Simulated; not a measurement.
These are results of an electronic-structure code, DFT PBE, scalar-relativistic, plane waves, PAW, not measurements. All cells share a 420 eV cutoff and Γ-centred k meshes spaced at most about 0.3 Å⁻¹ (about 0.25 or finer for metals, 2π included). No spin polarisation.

Each guess is relaxed in cell and atoms at zero pressure, on a coarse mesh first where it starts far from rest and then on a converged one. The steps can't lower the symmetry of the start, but it can rise. Energies are static (0 K, no zero-point motion).

Two unrelaxed guesses for Zn₄S₃O:

A.

```
CELL_PARAMETERS angstrom
-2.58708 2.58708 5.17416
2.58708 -2.58708 5.17416
2.58708 2.58708 -5.17416
ATOMIC_POSITIONS crystal
Zn 0.62500 0.62500 0.50000
Zn 0.87500 0.37500 0.00000
Zn 0.12500 0.12500 0.50000
Zn 0.37500 0.87500 0.00000
S 0.25000 0.75000 0.50000
S 0.50000 0.50000 0.00000
S 0.75000 0.25000 0.50000
O 0.00000 0.00000 0.00000
```

B.

```
CELL_PARAMETERS angstrom
3.65868 0.00000 0.00000
0.00000 3.65868 0.00000
0.00000 0.00000 10.34831
ATOMIC_POSITIONS crystal
Zn 0.00000 0.00000 0.75000
Zn 0.50000 0.50000 0.00000
Zn 0.00000 0.00000 0.25000
Zn 0.50000 0.50000 0.50000
S 0.50000 0.50000 0.25000
S 0.00000 0.00000 0.50000
S 0.50000 0.50000 0.75000
O 0.00000 0.00000 0.00000
```

Question: Do they relax into the same structure? If not, which is lower?

Answer: No. A ends lower, by 0.30 eV/atom. A: I-42m at 17.3 Å³/atom → I-42m at 17.9 Å³/atom; B: P4/mmm at 17.3 Å³/atom → P4/mmm at 15.4 Å³/atom. Counting O or S atoms around Zn (for each partner element, those within 1.25 times its shortest distance or 1.15 times the sum of covalent radii, where it is the nearest in units of that sum or under 1.3; a plus sign parts groups by distance over the sum of covalent radii; a slash parts the counts of unlike sites), the end of A has Zn 4 and the end of B has Zn 2/5+1/6. End of A. Conventional cell: a = 5.245 Å, c = 10.399 Å. Zn has 1 O at 2.04 Å and 3 S at 2.34–2.37 Å; S on a site of symmetry -4 has 4 Zn at 2.34 Å; O has 4 Zn at 2.04 Å; 1 more site not described. End of B. Conventional cell: a = 3.524 Å, c = 9.895 Å. Zn on a site of symmetry 4mm has 1 O at 2.05 Å, 4 S at 2.51 Å and 1 S at 2.90 Å; S on a site of symmetry 4mm is surrounded by 1 Zn at 2.31 Å and 5 Zn at 2.51–2.64 Å; O has 2 Zn at 2.05 Å and 4 Zn at 2.49 Å; 3 more sites not described.

Cells without such a test can be saddle points. Shaken at random and relaxed again, the end of A came back.
